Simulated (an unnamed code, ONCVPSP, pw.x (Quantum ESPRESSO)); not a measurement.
**silicon (Si): does the ONCV potential hold in the solid?**

ONCVPSP 4.0.1.1 (patched build) input, shortened (lines: element, Z, core and valence counts, functional; n l f; lmax; l rc ep ncon nbas qcut; lloc lpopt rc5 dvloc0; l nproj debl; icmod fcfact rcfact), PBEsol, scalar-relativistic:

```
  Si 14.00    3    2  -116133      upf
    1    0    2.00
    2    0    2.00
    2    1    6.00
    3    0    1.75
    3    1    2.25
    2
    0    1.80    0.00    4    8    4.60
    1    1.70    0.00    4    9    3.10
    2    2.15    0.19    3    8    4.50
    4    3    1.40    4.00
    0    1    3.00
    1    3    0.90
    2    2    3.10
    2    0.20    1.10
```

Atomic tests: cutoffs needed: 8.0 Ha and 10 Ha (the cutoffs (Ha) at which the residual kinetic energy of the hardest occupied pseudo-wave falls to 1 and 0.1 mHa per electron) The cutoffs count occupied waves only; projector 2 of the d channel, the hardest unoccupied one, needs 68 Ha at the loose tolerance.; ghost test: ghosts flagged at negative energy: p at -26.0 eV; GHOST(+) flags only above 600 eV; a true bound ghost makes a file unfit for plane-wave use; largest excitation error: +64 meV (all-electron minus pseudo) for 3s1 3p0, out of 4 test configurations.

Crystal test: diamond Si in pw.x 7.5, no spin, 9³ k-points, Fermi–Dirac smearing 0.01 Ry, cutoffs 50/200 Ry. The lattice is a test structure that the element need not adopt, and mesh and smearing are coarse.

pw.x input:

```
&control
  calculation='scf', prefix='x', pseudo_dir='./', outdir='./tmp', tstress=.true., disk_io='none'
/
&system
  ibrav=0, nat=2, ntyp=1, ecutwfc=50, ecutrho=200, nbnd=11,
  occupations='smearing', smearing='fd', degauss=0.01
/
&electrons
  conv_thr=1e-09, mixing_beta=0.4, electron_maxstep=70
/
ATOMIC_SPECIES
Si 1.0 Si.UPF
CELL_PARAMETERS angstrom
  0.00000000 2.71464380 2.71464380
  2.71464380 0.00000000 2.71464380
  2.71464380 2.71464380 0.00000000
ATOMIC_POSITIONS crystal
Si 0.0000 0.0000 0.0000
Si 0.2500 0.2500 0.2500
K_POINTS automatic
9 9 9 0 0 0
```

```bash
pw.x < Si.scf.in > Si.scf.out
```

How does the run end?

It converges; the pressure is -0.14 GPa against 0.14 GPa from all-electron LAPW. Note: ghosts flagged at negative energy: p at -26.0 eV; GHOST(+) flags only above 600 eV. A true bound ghost makes a file unfit for plane-wave use. The log shows:

```
     charge density cutoff     =     200.0000  Ry
     scf convergence threshold =      1.0E-09
     Exchange-correlation= PBESOL
     number of k points=    35  Fermi-Dirac smearing, width (Ry)=  0.0100
     iteration #  1     ecut=    50.00 Ry     beta= 0.40
     total energy              =     -18.16342047 Ry
     estimated scf accuracy    <       0.06647980 Ry
     iteration #  2     ecut=    50.00 Ry     beta= 0.40
     total energy              =     -18.15905946 Ry
     estimated scf accuracy    <       0.01691752 Ry
     iteration #  3     ecut=    50.00 Ry     beta= 0.40
     total energy              =     -18.16020775 Ry
     estimated scf accuracy    <       0.00022944 Ry
     iteration #  4     ecut=    50.00 Ry     beta= 0.40
     c_bands:  1 eigenvalues not converged
     c_bands:  2 eigenvalues not converged
     total energy              =     -18.16024802 Ry
     estimated scf accuracy    <       0.00000338 Ry
     iteration #  5     ecut=    50.00 Ry     beta= 0.40
     c_bands:  1 eigenvalues not converged
     total energy              =     -18.16024907 Ry
     estimated scf accuracy    <       0.00000020 Ry
     iteration #  6     ecut=    50.00 Ry     beta= 0.40
     total energy              =     -18.16024909 Ry
     estimated scf accuracy    <          9.3E-09 Ry
     iteration #  7     ecut=    50.00 Ry     beta= 0.40
     the Fermi energy is     6.3900 ev
!    total energy              =     -18.16024909 Ry
     estimated scf accuracy    <          1.6E-10 Ry
     smearing contrib. (-TS)   =      -0.00036344 Ry
     The total energy is F=E-TS. E is the sum of the following terms:
     one-electron contribution =       4.99957285 Ry
     hartree contribution      =       1.07518508 Ry
     xc contribution           =      -7.43349554 Ry
     ewald contribution        =     -16.80114803 Ry
     convergence has been achieved in   7 iterations
          total   stress  (Ry/bohr**3)                   (kbar)     P=       -1.42
     Message from routine punch:
     Nothing written, as per user request (disk_io='none')
```

One of the runs behind this, made with ONCVPSP, took 2.8 s of wall time on one thread of Intel Xeon 6975P-C. Launch command: `oncvpsp.x < Si.dat > Si.out`. The machine was shared with other jobs, which can slow a run.
